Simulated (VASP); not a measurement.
InGaN2 in VASP 6.6.1, single-point calculation

INCAR

```
EDIFF = 1E-7
ENCUT = 520
NELECT = 36.02
PREC = Accurate
LCHARG = .FALSE.
ISMEAR = 2
NSW = 0
LWAVE = .FALSE.
ISIF = 2
LASPH = .TRUE.
IBRION = -1
GGA = PS
NBANDS = 26
LREAL = .FALSE.
SIGMA = 0.1
NELM = 120
```

KPOINTS

```
KPOINTS created by Atomic Simulation Environment
0
Gamma
8 8 8
0 0 0
```

POSCAR

```
Ga In N
 1.0000000000000000
     1.6771431273438184    0.9682990360414843    5.5235296960163058
    -1.6771431273438184    0.9682990360414843    5.5235296960163058
     0.0000000000000000   -1.9365980720829685    5.5235296960163058
 Ga  In  N
   1   1   2
Cartesian
  1.6771431273438184  0.9682990360414842  5.5064227419356051
 -0.0000000000000000  0.0000000000000000  8.2765421041966842
 -0.0000000000000000 -0.0000000000000000  6.1048101186065225
  0.0000000000000001 -0.0000000000000001 14.6342856353631028
```

The recommended PBE PAW datasets give the neutral cell 36 valence electrons.

Command

```
mpirun -np 1 vasp_std
```

**Question.** How does this run end, and what does it give?

**Answer.** It converged. Results: pressure 0.3 GPa; largest force 0.05 eV/Å.

OSZICAR

```
N       E                     dE             d eps       ncg     rms          rms(c)
DAV:   1     0.303427920672E+03    0.30343E+03   -0.17920E+04  3692   0.223E+03
DAV:   2     0.118190976094E+02   -0.29161E+03   -0.27692E+03  3652   0.460E+02
DAV:   3    -0.264619150579E+02   -0.38281E+02   -0.37621E+02  3848   0.153E+02
DAV:   4    -0.281089793251E+02   -0.16471E+01   -0.16358E+01  4354   0.332E+01
DAV:   5    -0.281528164797E+02   -0.43837E-01   -0.43786E-01  4244   0.529E+00    0.127E+01
DAV:   6    -0.242412697201E+02    0.39115E+01   -0.10703E+01  5926   0.501E+01    0.669E+00
DAV:   7    -0.242882176298E+02   -0.46948E-01   -0.13535E+00  3546   0.899E+00    0.289E+00
DAV:   8    -0.242507491432E+02    0.37468E-01   -0.10599E-01  5274   0.350E+00    0.116E+00
DAV:   9    -0.242391431368E+02    0.11606E-01   -0.17389E-02  5500   0.228E+00    0.268E-01
DAV:  10    -0.242389035307E+02    0.23961E-03   -0.22561E-03  4424   0.458E-01    0.147E-01
DAV:  11    -0.242390546566E+02   -0.15113E-03   -0.11156E-03  5190   0.337E-01    0.735E-02
DAV:  12    -0.242390047155E+02    0.49941E-04   -0.17777E-04  5440   0.174E-01    0.265E-02
DAV:  13    -0.242390071499E+02   -0.24344E-05   -0.41801E-05  3786   0.520E-02    0.928E-03
DAV:  14    -0.242390069841E+02    0.16579E-06   -0.24046E-06  4348   0.153E-02    0.153E-03
DAV:  15    -0.242390070233E+02   -0.39125E-07   -0.20222E-07  3098   0.719E-03
   1 F= -.24239007E+02 E0= -.24238946E+02  d E =-.245018E-03
```

Standard output (part)

```
POSCAR found type information on POSCAR GaInN
 POSCAR found :  3 types and       4 ions
 LDA part: xc-table for (Slater+PW92), standard interpolation
 POSCAR, INCAR and KPOINTS ok, starting setup
 WAVECAR not read
 entering main loop
 the old and the new charge density differ
    0.127E+01
```

The cell is charged and sits in a uniform background.

On sound settings PBEsol gives a gap of 0.17 eV on its mesh and a pressure of -0.6 GPa for the intended cell.

Time and hardware: the VASP run behind this (4 atoms in its input) needed 3.6 min on one MPI rank of Intel Xeon Platinum 8488C. The host was shared with other jobs.
